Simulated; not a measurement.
Level of theory: DFT PBE, scalar-relativistic, plane waves, PAW. All cells share a 420 eV cutoff and Γ-centred k meshes spaced at most about 0.3 Å⁻¹ (about 0.25 or finer for metals, 2π included). No spin polarisation.

All energies are static (0 K, no zero-point motion).

Two forms of Nb2Te6Mo were relaxed alike.

A.

```xyz
9
Lattice="3.6310 0.0000 0.0000 -1.8155 3.1446 0.0000 0.0000 0.0000 22.7056" Properties=species:S:1:pos:R:3 pbc="T T T"
Nb    0.0000    0.0000   19.0055
Nb    0.0000    0.0000    3.7002
Te    1.8155    1.0482    1.8394
Te    1.8155    1.0482    9.5516
Te    1.8155    1.0482   17.1328
Te    0.0000    2.0964   20.8662
Te    0.0000    2.0964    5.5728
Te    0.0000    2.0964   13.1540
Mo    0.0000    0.0000   11.3528
```

B.

```xyz
9
Lattice="6.2677 0.0000 0.0000 -3.1339 5.4280 0.0000 0.0000 0.0000 7.8394" Properties=species:S:1:pos:R:3 pbc="T T T"
Nb    0.0000    3.6187    0.0000
Nb    3.1339    1.8093    0.0000
Te    4.2052    0.0000    5.9892
Te    1.0312    1.7861    5.9892
Te   -2.1026    3.6418    5.9892
Te    2.0625    0.0000    1.8502
Te   -1.0312    1.7861    1.8502
Te    2.1026    3.6418    1.8502
Mo    0.0000    0.0000    0.0000
```

Task: Which placement of the atoms is lower in energy, and by how much?

Result: B is lower, by 17 meV/atom. The two share one framework of sites and differ in which element sits where. A has space group P-3m1 (No. 164), 28.8 Å³/atom and no gap on its mesh; B has space group P-31m (No. 162), 29.6 Å³/atom and no gap. Counting Te atoms around Mo and Nb (those within 1.25 times the shortest such distance or 1.15 times the sum of covalent radii), A and B both have Nb 6, Mo 6. Both come from invented guesses.

For metals, differences of a few meV/atom aren't resolved. No dispersion correction is applied, so the spacing and binding between layers, chains or molecules are poorly described (P-3m1, P-31m), and this can change margins and order among such cells. Spin–orbit coupling, which can matter for Te, is left out. Cells relaxed within their symmetry can be saddle points.
